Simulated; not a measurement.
ZnSeO₃ and its competing phases

These are results of an electronic-structure code, DFT PBE, scalar-relativistic, plane waves, PAW, not measurements. All cells share a 420 eV cutoff and Γ-centred k meshes spaced at most about 0.3 Å⁻¹ (2π included). No spin polarisation.

The zero of energy is the elements' standard structures at the same level (O₂ as a molecule); no fitted shifts are applied.

These are static total energies at zero pressure. The reference form of Se is held partly by dispersion forces, which this level lacks.

The competitors are the elements and 11 reference phases of this chemical system (from databases or known types, among them Se2O5, SeO2, SeO3, Zn5O12, ZnO, ZnO2, ZnSe, ZnSe2), relaxed at the same level; other known phases may be missing.

The candidate was reached from: MnInF3 type (P1).

```
CELL_PARAMETERS angstrom
3.70457 0.00000 0.00000
0.61101 4.73978 0.00000
0.63561 1.17540 4.61517
ATOMIC_POSITIONS crystal
Zn 0.54016 0.48151 0.46604
Se 0.85114 0.82885 0.81376
O 0.00266 0.59196 0.58259
O 0.55483 0.05373 0.58620
O 0.55119 0.60395 0.04142
```

Question: Is it stable, and against what?

Answer: Not the lowest form: another structure of the same formula lies lower. Its formation energy is -1.049 eV/atom. The lowest competing phase at this composition is this:

```tsv
phase	space group	source	share of atoms	ΔE_f (eV/atom)
ZnSeO3	Pbca (No. 61)	Materials Project	1.0000	-1.071
```

The candidate lies 22 meV/atom above this phase (21 meV/atom from unrounded values). The candidate matches no cell in the subsets of the Crystallography Open Database and the Materials Project at hand. That margin is within the range where metastable phases are often made. Checks: no imaginary mode at Γ (other wave vectors untested).
